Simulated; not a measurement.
The calculation used an electronic-structure code, DFT PBE, scalar-relativistic, plane waves, PAW. All cells share a 420 eV cutoff and Γ-centred k meshes spaced at most about 0.3 Å⁻¹ (about 0.25 or finer for metals, 2π included). No spin polarisation.

Each guess is relaxed in cell and atoms at zero pressure, on a coarse mesh first where it starts far from rest and then on a converged one. The steps can't lower the symmetry of the start, but it can rise. Energies are static (0 K, no zero-point motion).

Two unrelaxed guesses for ScSi4O:

A.

```yaml
crystal:
  lattice:
    - [4.21253, 0.00000, 0.00000]
    - [0.00000, 4.21253, 0.00000]
    - [0.00000, 0.00000, 4.21253]
  atoms:
    - { symbol: Sc, position: [0.00000, 0.00000, 0.00000] }
    - { symbol: Si, position: [0.14800, 0.14800, 0.14800] }
    - { symbol: Si, position: [0.14800, 0.85200, 0.85200] }
    - { symbol: Si, position: [0.85200, 0.85200, 0.14800] }
    - { symbol: Si, position: [0.85200, 0.14800, 0.85200] }
    - { symbol: O, position: [0.50000, 0.50000, 0.50000] }
```

B.

```yaml
crystal:
  lattice:
    - [0.00000, 3.62370, 3.62370]
    - [3.62370, 0.00000, 3.62370]
    - [3.62370, 3.62370, 0.00000]
  atoms:
    - { symbol: Sc, position: [0.25000, 0.25000, 0.25000] }
    - { symbol: Si, position: [0.62485, 0.12546, 0.62485] }
    - { symbol: Si, position: [0.62485, 0.62485, 0.12546] }
    - { symbol: Si, position: [0.62485, 0.62485, 0.62485] }
    - { symbol: Si, position: [0.12546, 0.62485, 0.62485] }
    - { symbol: O, position: [0.00000, 0.00000, 0.00000] }
```

Problem. Which guess leads to the lower structure, and by how much?

Solution. B ends lower, by 0.74 eV/atom. A: P-43m at 12.5 Å³/atom → P-43m at 21.3 Å³/atom; B: F-43m at 15.9 Å³/atom → F-43m at 14.4 Å³/atom. The shortest distance is 1.88 Å (Si–O) in the end of A and 2.45 Å (Si–Si) in the end of B. The end of B holds Si–Si bonds in all directions (shortest 2.45 Å); in the end of A the shortest Si–Si distance is 3.07 Å. End of A. Conventional cell: a = 5.039 Å. Around Sc lie 4 Si at 2.48 Å; Si has 1 O at 1.88 Å and 1 Sc at 2.48 Å; O has 4 Si at 1.88 Å. End of B. Conventional cell: a = 7.015 Å. Around Sc lie 12 Si at 2.91 Å and 4 O at 3.04 Å; around Si lie 6 Si at 2.45–2.51 Å, 3 O at 2.91 Å and 3 Sc at 2.91 Å; O is surrounded by 12 Si at 2.91 Å and 4 Sc at 3.04 Å.

Ends held by symmetry can be saddle points. Neither end is the lowest form computed: that has space group P6/mmm (No. 191) and lies 15 meV/atom below the better end. A magnetic state wasn't ruled out in cells without spin, among them F-43m, P-43m. Some structure types and database cells were kept out of the candidates from the start, so a known form may be missing.
